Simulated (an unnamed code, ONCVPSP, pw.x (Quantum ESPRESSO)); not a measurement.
**What a changed setting does to a pw.x run (bcc Tl)**

Potential: optimised norm-conserving Vanderbilt (ONCV), ONCVPSP 4.0.1.1 (patched build), LDA (Perdew-Wang 92); core [Xe] 4f14, reference 5d10 6s2 6p1; waves: 6s: rc 1.65 bohr, ncon 3, nbas 7, qcut 3.5 1/bohr, 2 projectors, debl 3.8 Ha; 6p: rc 2.90 bohr, ncon 4, nbas 7, qcut 2.8 1/bohr, 1 projector; 5d: rc 2.05 bohr, ncon 4, nbas 7, qcut 7.7 1/bohr, 2 projectors, debl 3 Ha; local part: polynomial inside 1.45 bohr (lpopt 1, dvloc0 2 Ha); core correction: polynomial model core, fcfact 0.3.

The reference run (k-mesh 12³, cutoffs 140/560 Ry, Fermi–Dirac 0.01 Ry, mixing_beta 0.4, conv_thr 1e-9, no spin) gives -0.88 GPa at 27.495 Å³/atom, where all-electron LAPW gives -0.27 GPa. This run, with its own iteration cap, changes input_dft to pbee, a wrong or extreme entry chosen on purpose.

```
&control
  calculation='scf', prefix='x', pseudo_dir='./', outdir='./tmp', tstress=.true., disk_io='none'
/
&system
  ibrav=0, nat=1, ntyp=1, ecutwfc=140, ecutrho=560, nbnd=14,
  occupations='smearing', smearing='fd', degauss=0.01, input_dft='pbee'
/
&electrons
  conv_thr=1e-09, mixing_beta=0.4, electron_maxstep=70
/
ATOMIC_SPECIES
Tl 1.0 Tl.UPF
CELL_PARAMETERS angstrom
  -1.90136098 1.90136098 1.90136098
  1.90136098 -1.90136098 1.90136098
  1.90136098 1.90136098 -1.90136098
ATOMIC_POSITIONS crystal
Tl 0.0000 0.0000 0.0000
K_POINTS automatic
12 12 12 0 0 0
```

```bash
pw.x < Tl.scf.in > Tl.scf.out
```

Problem. How does the run end?

Solution. It converges in 11 iterations; the free energy moves by +411.83 eV/atom and the pressure by +56.98 GPa. The name is a misspelling that pw.x reads only in part, so most of exchange and correlation is missing and the result is not meaningful.

```
Exchange-correlation= PBEE
     Message from routine setup:
     using ibrav=0 with symmetry is DISCOURAGED, use correct ibrav instead
     lattice parameter (alat)  =       6.2233  a.u.
     unit-cell volume          =     185.5455 (a.u.)^3
     number of electrons       =        13.00
     number of Kohn-Sham states=           14
     kinetic-energy cutoff     =     140.0000  Ry
     charge density cutoff     =     560.0000  Ry
     scf convergence threshold =      1.0E-09
     Exchange-correlation= PBEE
     number of k points=    72  Fermi-Dirac smearing, width (Ry)=  0.0100
     iteration #  1     ecut=   140.00 Ry     beta= 0.40
     total energy              =     -83.35869696 Ry
     estimated scf accuracy    <       4.52125497 Ry
     iteration #  2     ecut=   140.00 Ry     beta= 0.40
     total energy              =     -84.86148509 Ry
     estimated scf accuracy    <       0.16183834 Ry
     iteration #  3     ecut=   140.00 Ry     beta= 0.40
     total energy              =     -84.86889160 Ry
     estimated scf accuracy    <       0.01348501 Ry
     iteration #  4     ecut=   140.00 Ry     beta= 0.40
     total energy              =     -84.87236466 Ry
     estimated scf accuracy    <       0.03028482 Ry
     iteration #  5     ecut=   140.00 Ry     beta= 0.40
     total energy              =     -84.87677766 Ry
     estimated scf accuracy    <       0.00086024 Ry
     iteration #  6     ecut=   140.00 Ry     beta= 0.40
     total energy              =     -84.87709235 Ry
     estimated scf accuracy    <       0.00009332 Ry
     iteration #  7     ecut=   140.00 Ry     beta= 0.40
     total energy              =     -84.87709711 Ry
     estimated scf accuracy    <       0.00001095 Ry
     iteration #  8     ecut=   140.00 Ry     beta= 0.40
     total energy              =     -84.87709918 Ry
     estimated scf accuracy    <       0.00000028 Ry
     iteration #  9     ecut=   140.00 Ry     beta= 0.40
     total energy              =     -84.87709910 Ry
     estimated scf accuracy    <       0.00000031 Ry
     iteration # 10     ecut=   140.00 Ry     beta= 0.40
     total energy              =     -84.87709921 Ry
     estimated scf accuracy    <       0.00000004 Ry
     iteration # 11     ecut=   140.00 Ry     beta= 0.40
     the Fermi energy is    22.5732 ev
!    total energy              =     -84.87709922 Ry
     estimated scf accuracy    <          2.7E-10 Ry
     smearing contrib. (-TS)   =      -0.00207930 Ry
     The total energy is F=E-TS. E is the sum of the following terms:
     one-electron contribution =     -13.76776810 Ry
     hartree contribution      =      14.76064366 Ry
     xc contribution           =      -0.28180658 Ry
     ewald contribution        =     -85.58608890 Ry
     convergence has been achieved in  11 iterations
          total   stress  (Ry/bohr**3)                   (kbar)     P=      561.05
     Message from routine punch:
     Nothing written, as per user request (disk_io='none')
```

The run took about 62 s on one core of a shared host (Intel(R) Xeon(R) 6975P-C, 192 threads, 1512 GiB, load 100).

The version of Quantum ESPRESSO was 7.5.
